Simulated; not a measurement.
# TaP: the cost of one run

Program: an electronic-structure code. Level of theory: DFT PBE with spin–orbit coupling, plane waves, PAW (the target; the first runs use scalar-relativistic PBE). These are calculated values, not measurements.

2 further runs of the same task are left out: 2 that didn't finish. Runs told in other sessions of the task aren't counted.

## (1) The structure to begin with

The structure is tetragonal, space group I4_1md (No. 109). Conventional cell: a = 3.325 Å, b = 3.325 Å, c = 11.401 Å, α = 90.00°, β = 90.00°, γ = 90.00°. P (site symmetry 2mm) is surrounded by 6 Ta at 2.53 to 2.54 Å. Ta (site symmetry 2mm) has 6 P at 2.53 to 2.54 Å in its first shell of neighbours.

As a file:

```
CELL_PARAMETERS angstrom
-1.66250 1.66250 5.70070
1.66250 -1.66250 5.70070
1.66250 1.66250 -5.70070
ATOMIC_POSITIONS crystal
P 0.91642 0.41642 0.50000
P 0.16642 0.16642 0.00000
Ta 0.49958 0.99958 0.50000
Ta 0.74958 0.74958 0.00000
```

## (2) Full relaxation (PBE, 8×8×8 mesh)

Input file input.yaml:

```yaml
crystal:
  lattice:
    - [-1.6624996, 1.6624996, 5.70069652]
    - [1.6624996, -1.6624996, 5.70069652]
    - [1.6624996, 1.6624996, -5.70069652]
  atoms:
    - { symbol: P, position: [0.91641757, 0.41641757, 0.5] }
    - { symbol: P, position: [0.16641757, 0.16641757, 0.0] }
    - { symbol: Ta, position: [0.49958442, 0.99958442, 0.5] }
    - { symbol: Ta, position: [0.74958442, 0.74958442, 0.0] }
basis:
  ecutwfc: 420
  ecutrho_ratio: 4
kpoints:
  mp_grid: { grid: [8, 8, 8] }
hamiltonian:
  xc: pbe
scf:
  occupations: { method: gaussian, width: 0.05 }
output:
  forces: true
  stress: true
  eigenvalues: true
relax:
  f_tol: 0.03
  max_steps: 60
  cell: { stress_tol: 0.3 }
```

Run with:

```
$ dft run input.yaml --threads 4 --pin off --max-ram 7168MiB --backend cpu --events-out ev --progress --plain --runs-dir out
```

**Question.** How long does this run take on 4 threads of Arm Neoverse V1, shared host, and how much memory does it need?

About 9.8 s, with a peak of 0.44 GiB.
